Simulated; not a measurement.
# Levels of theory for Al4AsN3 (ordering on zincblende)

All numbers come from an electronic-structure code. All values are calculated for a non-magnetic cell, which may be hypothetical.

An ordered 8-atom cell of Al4AsN3 on the zincblende lattice (Pmm2), relaxed with r2SCAN. The symmetry is Pmm2 (No. 25, orthorhombic); a = 3.205 Å, b = 6.844 Å, c = 4.597 Å in the conventional setting, 12.60 Å³ an atom. Around N lie 4 Al at 1.91–1.99 Å; around Al lie 3 N at 1.89–1.91 Å and 1 As at 2.36 Å; around N lie 4 Al at 1.89–1.94 Å; around Al lie 4 N at 1.94 Å; around As lie 4 Al at 2.36–2.40 Å; around Al lie 2 N at 1.99 Å and 2 As at 2.40 Å.

```
CELL_PARAMETERS angstrom
3.20493 0.00000 0.00000
0.00000 6.84443 0.00000
0.00000 0.00000 4.59666
ATOMIC_POSITIONS crystal
N 0.00000 0.21993 0.00691
Al 0.50000 0.20700 0.78308
N 0.50000 0.00000 0.51076
Al 0.00000 0.00000 0.27476
N 0.00000 0.78007 0.00691
Al 0.50000 0.79300 0.78308
As 0.50000 0.50000 0.51157
Al 0.00000 0.50000 0.12291
```

Relaxed lattice by functional, symmetry kept:
```json
{"functional": "PBE", "k mesh": "8×4×6", "a (Å)": "3.226", "b (Å)": "6.904", "c (Å)": "4.630", "volume (Å³/atom)": "12.89"}
{"functional": "r2SCAN", "k mesh": "8×4×6", "a (Å)": "3.205", "b (Å)": "6.844", "c (Å)": "4.597", "volume (Å³/atom)": "12.60"}
```

On this one geometry the levels give:

| level | k mesh | gap (eV) | kind | edges | least direct gap (eV) |
| --- | --- | --- | --- | --- | --- |
| PBE | 8×4×6 | none (overlap 1.58) | – | – | – |
| PBE+SOC | 8×4×6 | none (overlap 1.58) | – | – | – |
| r2SCAN | 8×4×6 | none (overlap 1.39) | – | – | – |

All runs use a smearing of 0.02 eV.
Wave cutoffs: 420 eV, 500 eV (r2SCAN).
Points off the special ones are mesh points or PBE's searched band edges, reused at the other levels.

With r2SCAN the bands overlap by 1.39 eV (counted from 1, band 21 peaks at Z and band 22 bottoms out at Γ–X (0.25 of the way from Γ)): no gap. With PBE+SOC the bands overlap by 1.58 eV (counted from 1, band 42 peaks at Z and band 43 bottoms out at Γ–X (0.25 of the way from Γ)): no gap.

No level opens a gap, but no hybrid is among them, and semilocal functionals can close a real gap.

Only the levels marked +SOC include spin-orbit coupling.

Overlapping bands make a metal at that level, for which these meshes are coarse; small forces, stresses and energy differences are uncertain.

Run times: 5 timed runs behind this (inputs of 8 atoms) took 11 to 55 s of wall time each (median 29 s), on 2 threads of AMD EPYC 7R13 (Zen 3), plus one NVIDIA H100 GPU for one of the runs. For example: PBE band structure, 11 s on 2 threads; r2SCAN single point, 16 s on 2 threads; r2SCAN relaxation, 45 s on 2 threads; PBE relaxation, 55 s on 2 threads. Launch command of the longest: `dft run input.yaml --threads 2 --pin off --max-ram 20275MiB --backend cpu --events-out ev --progress --plain --runs-dir out`. This isn't a like-for-like benchmark. The hosts were shared with other jobs. The program was a development build.
